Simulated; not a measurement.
# TeO2 (fluorite): equation of state and elastic constants

The task here is to estimate one member of a computed series from the others.

Program: an electronic-structure code. Level of theory: DFT PBE, scalar-relativistic, plane waves, PAW. These are calculated values, not measurements.

2 further runs of the same task are left out: 2 that didn't finish.

### The system as given

The structure is cubic, space group Fm-3m (No. 225). The conventional cell has a = 5.386 Å, b = 5.386 Å, c = 5.386 Å, α = 90.00°, β = 90.00°, γ = 90.00°. Around Te (site symmetry m-3m) lie 8 O at 2.33 Å. O (site symmetry -43m) is surrounded by 4 Te at 2.33 Å.

As a file:

```
Te O
1.0
     0.00000    2.69290    2.69290
     2.69290    0.00000    2.69290
     2.69290    2.69290    0.00000
Te O
1 2
Direct
  0.00000 0.00000 0.00000
  0.25000 0.25000 0.25000
  0.75000 0.75000 0.75000
```

An earlier run at PBE left this cell at 13.019 Å³/atom and 0.00 GPa (10×10×10 mesh).

Volume factors to run: 0.980, 1.020, 0.960, 1.040, 1.070, 1.100, 0.945.

The first run:

The input, input.yaml:

```yaml
crystal:
  lattice:
    - [0.0, 2.674825221, 2.674825221]
    - [2.674825221, 0.0, 2.674825221]
    - [2.674825221, 2.674825221, 0.0]
  atoms:
    - { symbol: Te, position: [0.0, 0.0, 0.0] }
    - { symbol: O, position: [0.25, 0.25, 0.25] }
    - { symbol: O, position: [0.75, 0.75, 0.75] }
basis:
  ecutwfc: 420
  ecutrho_ratio: 4
kpoints:
  mp_grid: { grid: [10, 10, 10] }
hamiltonian:
  xc: pbe
scf:
  occupations: { method: gaussian, width: 0.05 }
output:
  forces: true
  stress: true
  eigenvalues: true
```

Launch:

```bash
$ dft run input.yaml --threads 2 --pin off --max-ram 2662MiB --backend cpu --events-out ev --progress --plain --runs-dir out
```

Among the steps run: Scaling the volume by 0.980; At 1.020 of the relaxed volume; At 0.960 of the relaxed volume; Volume × 1.040; At 1.070 of the relaxed volume; At 1.100 of the relaxed volume; Scaling the volume by 0.945.

One table of the session follows, with a row left open; its other results are not shown here.

It belongs to the step «The fit». 

```
volume (Å³/atom)  energy (meV/atom)  pressure (GPa)  gap (eV)
          12.303              21.96           10.33      0.81
          12.498              11.30            7.20      0.81
          12.758               2.73            3.40      0.82
          13.019               0.00            0.00      0.82
          13.279               2.57           -3.05      0.82
          13.539               9.75           -5.78      0.82
          13.930                  ?               ?         ?
          14.321              54.87          -12.36      0.79
```

**Question.** Estimate the row for volume (Å³/atom) = 13.930.

Worked estimate for «energy (meV/atom)». A straight line through the neighbours (13.539, 9.75) and (14.321, 54.87) gives 9.75 + (54.87 − 9.75) × (13.930 − 13.539) / (14.321 − 13.539) = 32.31; a parabola fitted to 3 rows on both sides gives 27.90.

As computed: energy (meV/atom): 28.33; pressure (GPa): -9.35; gap (eV): 0.81. In «energy (meV/atom)» the line misses by +3.98 and the parabola by -0.43.

Wall times with 3 atoms in the input, where recorded: PBE single point (8 runs), 1.1 to 14 s each; PBE elastic-constant run, 28 s. They ran on 2 threads of Arm Neoverse V1. Each time covers all that its run computed. The hosts were shared, so the times are rough. The program was a development build.
